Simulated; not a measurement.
A relaxation of cell and atoms of Cd₂SeS in the borrowed Ga2AsP type (No. 160) with a plane-wave code, at the level PBEsol. It starts from a guessed cell.

```yaml
crystal:
  lattice:
    - [2.14787265, 1.24007485, 7.01409673]
    - [-2.14787265, 1.24007485, 7.01409673]
    - [0.0, -2.4801497, 7.01409673]
  atoms:
    - { symbol: Cd, position: [0.9975557, 0.9975557, 0.9975557] }
    - { symbol: Cd, position: [0.50249104, 0.50249104, 0.50249104] }
    - { symbol: S, position: [0.62501978, 0.62501978, 0.62501978] }
    - { symbol: Se, position: [0.12493347, 0.12493347, 0.12493347] }
kpoints:
  mp_grid: { grid: [6, 6, 6] }
hamiltonian:
  xc: pbesol
scf:
  occupations: { method: fermi_dirac, width: 0.03 }
relax:
  f_tol: 0.01
  cell: {}
  max_steps: 120
output:
  write_density: true
  write_potential: true
  elf: true
  volumetric_format: npy
```

The trajectory has 5 recorded frames, each with positions in Å and forces in eV/Å. The last, and any step after a large change of cell, is solved on a basis re-selected at its cell; pressure is positive in compression.

Step 1: energy 0.0 meV/atom from step 1, largest force component 0.124 eV/Å, pressure -2.94 GPa
```xyz
4
Lattice="2.1479 1.2401 7.0141 -2.1479 1.2401 7.0141 0.0000 -2.4802 7.0141" Properties=species:S:1:pos:R:3:forces:R:3 pbc="T T T"
Cd    0.0000    0.0000   20.9909    0.0000    0.0000   -0.0998
Cd    0.0000    0.0000   10.5736    0.0000    0.0000    0.1236
S     0.0000    0.0000   13.1518    0.0000    0.0000    0.0453
Se    0.0000    0.0000    2.6289    0.0000    0.0000   -0.0691
```

Step 2: energy -15.9 meV/atom from step 1, largest force component 0.092 eV/Å, pressure +0.92 GPa
```xyz
4
Lattice="2.0933 1.2086 6.8386 -2.0933 1.2086 6.8386 0.0000 -2.4172 6.8386" Properties=species:S:1:pos:R:3:forces:R:3 pbc="T T T"
Cd    0.0000    0.0000   20.4509    0.0000    0.0000   -0.0916
Cd    0.0000    0.0000   10.3269    0.0000    0.0000    0.0685
S     0.0000    0.0000   12.8451    0.0000    0.0000   -0.0688
Se    0.0000    0.0000    2.5378    0.0000    0.0000    0.0919
```

Step 3: energy -17.2 meV/atom from step 1, largest force component 0.016 eV/Å, pressure -0.09 GPa
```xyz
4
Lattice="2.1048 1.2152 6.8830 -2.1048 1.2152 6.8830 0.0000 -2.4304 6.8830" Properties=species:S:1:pos:R:3:forces:R:3 pbc="T T T"
Cd    0.0000    0.0000   20.5759    0.0000    0.0000    0.0093
Cd    0.0000    0.0000   10.4008    0.0000    0.0000   -0.0097
S     0.0000    0.0000   12.9198    0.0000    0.0000    0.0157
Se    0.0000    0.0000    2.5637    0.0000    0.0000   -0.0151
```

Step 4: energy -17.3 meV/atom from step 1, largest force component 0.001 eV/Å, pressure -0.01 GPa
```xyz
4
Lattice="2.1036 1.2145 6.8802 -2.1036 1.2145 6.8802 0.0000 -2.4290 6.8802" Properties=species:S:1:pos:R:3:forces:R:3 pbc="T T T"
Cd    0.0000    0.0000   20.5682    0.0000    0.0000    0.0003
Cd    0.0000    0.0000   10.3961    0.0000    0.0000   -0.0006
S     0.0000    0.0000   12.9160    0.0000    0.0000   -0.0003
Se    0.0000    0.0000    2.5609    0.0000    0.0000    0.0008
```

Step 5: energy -17.0 meV/atom from step 1, largest force component 0.001 eV/Å, pressure 0.00 GPa
```xyz
4
Lattice="2.1036 1.2145 6.8802 -2.1036 1.2145 6.8802 0.0000 -2.4290 6.8802" Properties=species:S:1:pos:R:3:forces:R:3 pbc="T T T"
Cd    0.0000    0.0000   20.5682    0.0000    0.0000    0.0003
Cd    0.0000    0.0000   10.3961    0.0000    0.0000   -0.0007
S     0.0000    0.0000   12.9160    0.0000    0.0000   -0.0003
Se    0.0000    0.0000    2.5609    0.0000    0.0000    0.0007
```

In 4 steps the volume changed by -5.9 %; between the first SCF and the last, each on a basis chosen for its cell, the energy fell by 17.0 meV an atom. At the end: it is trigonal, R3m (No. 160); a = 4.207 Å, c = 20.641 Å in the conventional setting, 26.37 Å³ an atom. Around Cd lie 3 S at 2.55 Å and 1 Se at 2.63 Å; around Cd lie 1 S at 2.52 Å and 3 Se at 2.61 Å; around S lie 4 Cd at 2.52–2.55 Å; around Se lie 4 Cd at 2.61–2.63 Å.

Command: `dft run input.yaml --threads 2 --pin off --max-ram 2211MiB --backend cpu --events-out ev --progress --plain --runs-dir out`. It took 73 s on 2 threads of Intel(R) Xeon(R) Processor @ 2.50GHz (Skylake/Cascade Lake), on a shared host; peak host memory 0.46 GiB.

No spin polarisation. The prototype was imposed, so other structures may be more stable.
